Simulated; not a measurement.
# Cs2KYF6, single run

Input:

```yaml
crystal:
  lattice:
    - [0.0, 4.692985, 4.692985]
    - [4.692985, 0.0, 4.692985]
    - [4.692985, 4.692985, 0.0]
  atoms:
    - { symbol: F, position: [0.75, 0.25, 0.25] }
    - { symbol: F, position: [0.25, 0.75, 0.25] }
    - { symbol: F, position: [0.25, 0.75, 0.75] }
    - { symbol: F, position: [0.75, 0.25, 0.75] }
    - { symbol: F, position: [0.25, 0.25, 0.75] }
    - { symbol: F, position: [0.75, 0.75, 0.25] }
    - { symbol: "Y", position: [0.0, 0.0, 0.0] }
    - { symbol: Cs, position: [0.25, 0.25, 0.25] }
    - { symbol: Cs, position: [0.75, 0.75, 0.75] }
    - { symbol: K, position: [0.5, 0.5, 0.5] }
  symmetry: { tolerance: 0.0003 }
kpoints:
  Mp_grid: { grid: [4, 4, 4], shift: [0, 0, 0] }
magnetization:
  spin_polarized: false
scf:
  occupations: { method: fermi_dirac }
  max_iter: 50
hamiltonian:
  pseudopotentials: { kind: paw }
  xc: pbe
basis:
  ecutwfc: 420
output:
  forces: true
  stress: true
  eigenvalues: true
```

Run with:

```bash
dft run input.yaml --threads 1 --pin off --max-ram 2560MiB --backend cpu --events-out ev --progress --plain --runs-dir out
```

Origin of the cell: a known structure type with other elements, at an estimated volume, so it need not be a known compound.

Output:

```
Error: YAML parse error: error: line 19 column 3: unknown field `Mp_grid`, expected one of mp_grid, list, band_path, initial_grid, further_shifts
  --> <input>:19:3
   |
17 |   symmetry: { tolerance: 0.0003 }
18 | kpoints:
19 |   Mp_grid: { grid: [4, 4, 4], shift: [0, 0, 0] }
   |   ^ unknown field `Mp_grid`, expected one of mp_grid, list, band_path, initial_grid, further_shifts
20 | magnetization:
21 |   spin_polarized: false
   |
```

What went wrong?

It holds a misspelt key: `kpoints.mp_grid` typed as Mp_grid. The input was rejected before any iteration.

The run behind this (10 atoms in its input) lasted 0.03 s of wall time on one thread of Arm Neoverse V1. The host was shared with other jobs. The program was a development build.
